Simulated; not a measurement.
Method: DFT PBE, scalar-relativistic, plane waves, PAW. All cells share a 420 eV cutoff and Γ-centred k meshes spaced about 0.3 Å⁻¹ or finer (0.25 for metals, 2π included). No spin polarisation in the final relaxations.

All energies are static (0 K, no zero-point motion). All come from trial cells, and lower structures may exist.

Question: Which of these relaxed structures of Cd₃N₂ is the lowest in energy?
A.

```
CELL_PARAMETERS angstrom
9.65018 0.00000 0.00000
-4.82509 8.35730 0.00000
0.00000 0.00000 4.24153
ATOMIC_POSITIONS crystal
Cd 0.44783 0.55217 0.00000
Cd 0.44783 0.89565 0.00000
Cd 0.10435 0.55217 0.00000
N 0.66667 0.33333 0.36993
N 0.66667 0.33333 0.63007
```

B.

```
CELL_PARAMETERS angstrom
3.88491 -4.03317 0.00000
3.88491 4.03317 0.00000
0.00000 0.00000 8.46672
ATOMIC_POSITIONS crystal
Cd 0.50000 0.50000 0.16660
Cd 0.50000 0.50000 0.83340
Cd 0.50000 0.50000 0.50000
N 0.06850 0.93150 0.50000
N 0.93150 0.06850 0.50000
```

C.

```
CELL_PARAMETERS angstrom
6.45866 0.00000 0.00000
-3.22933 5.59336 0.00000
0.00000 0.00000 4.00755
ATOMIC_POSITIONS crystal
Cd 0.50000 0.00000 0.00000
Cd 0.00000 0.50000 0.00000
Cd 0.50000 0.50000 0.00000
N 0.00000 0.00000 0.63846
N 0.00000 0.00000 0.36154
```

Answer: C. It has space group P6/mmm (No. 191); the next, A, with space group P-6m2 (No. 187), lies 67 meV/atom higher. Counting N atoms around Cd (those within 1.25 times the shortest such distance or 1.15 times the sum of covalent radii; a plus sign parts nearer from farther groups; the shortest distance is added where it is long for a bond), the lowest has Cd 4+4 from 3.5 Å and the next has Cd 2+2 from 4.0 Å. The lowest and the next both hold N–N pairs as short as in free N₂ molecules. Even the lowest lies +0.31 eV/atom against the elements.

Weakly bound directions are ill-defined at this level, which has no dispersion term (P6/mmm, P-6m2, Cmmm), and this can change margins and order among such cells. Kohn–Sham gaps at this level usually fall short of measured ones. The P6/mmm cell has imaginary phonons, to 41i cm⁻¹ on its k mesh, which in a cell without a gap can be an artefact. Without a clear test, and held by symmetry: P-6m2 and Cmmm. Some structure types and database cells were kept out of the candidates from the start, so a known form may be missing.

Time and hardware: 6 of the runs behind this (inputs of 5 atoms; 2 unconverged or failed) lasted 30 s to 2 min of wall time each (median 49 s), on one thread of Intel Xeon Platinum 8375C (Ice Lake). Launch command: `dft run input.yaml --threads 1 --pin off --max-ram 2560MiB --backend cpu --events-out ev --progress --plain --runs-dir out`. The hosts were shared, so the times are rough. The program was a development build.
